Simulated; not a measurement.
**Kick test of a cell of NaNbF6**

The cell was found from a structure generator's guess, not taken from experiment.

Theory: DFT PBE, scalar-relativistic, plane waves, PAW. Settings: cutoff 420 eV, Γ-centred mesh 6×6×4 on the computed 8-atom cell, Gaussian smearing of 0.02 eV; no spin polarisation.

The cell below (8 atoms, space group P-6 (No. 174)) is relaxed within its symmetry.

```
Na Nb F
1.0
     5.32045    0.00000    0.00000
    -2.66023    4.60765    0.00000
     0.00000    0.00000    5.51647
Na Nb F
1 1 6
Cartesian
  0.0000 3.0718 2.7582
  2.6602 1.5359 0.0000
  4.1366 1.7209 1.2157
  1.7618 2.7219 1.2157
  2.0823 0.1648 1.2157
  4.1366 1.7209 4.3008
  1.7618 2.7219 4.3008
  2.0823 0.1648 4.3008
```

For the test it was strained at random (σ = 1.5 % a component), the atoms were moved at random (σ = 0.05 Å), and all was relaxed again on a coarse 3×3×4 mesh (in the run’s order of axes) with 0.10 eV smearing, with no symmetry imposed.

Question: What happens?

Answer: It returns, within 1 meV/atom of the unmoved cell on that mesh and with the same symmetry when read at 0.1 Å (P1 at 0.01 Å, so small strains and shifts remain). So it is stable against the distortions that fit this cell and that this random move excites. Modes that don't fit the cell aren't tested.

Wall times with 8 atoms in the input, where recorded: PBE single point, 3.8 s; PBE cell relaxation (2 runs), 67 s to 1.9 min each. They ran on one thread of Arm Neoverse V2. The times give a sense of scale, and aren't a controlled comparison. The hosts were shared, so the times are rough. The program was a development build.
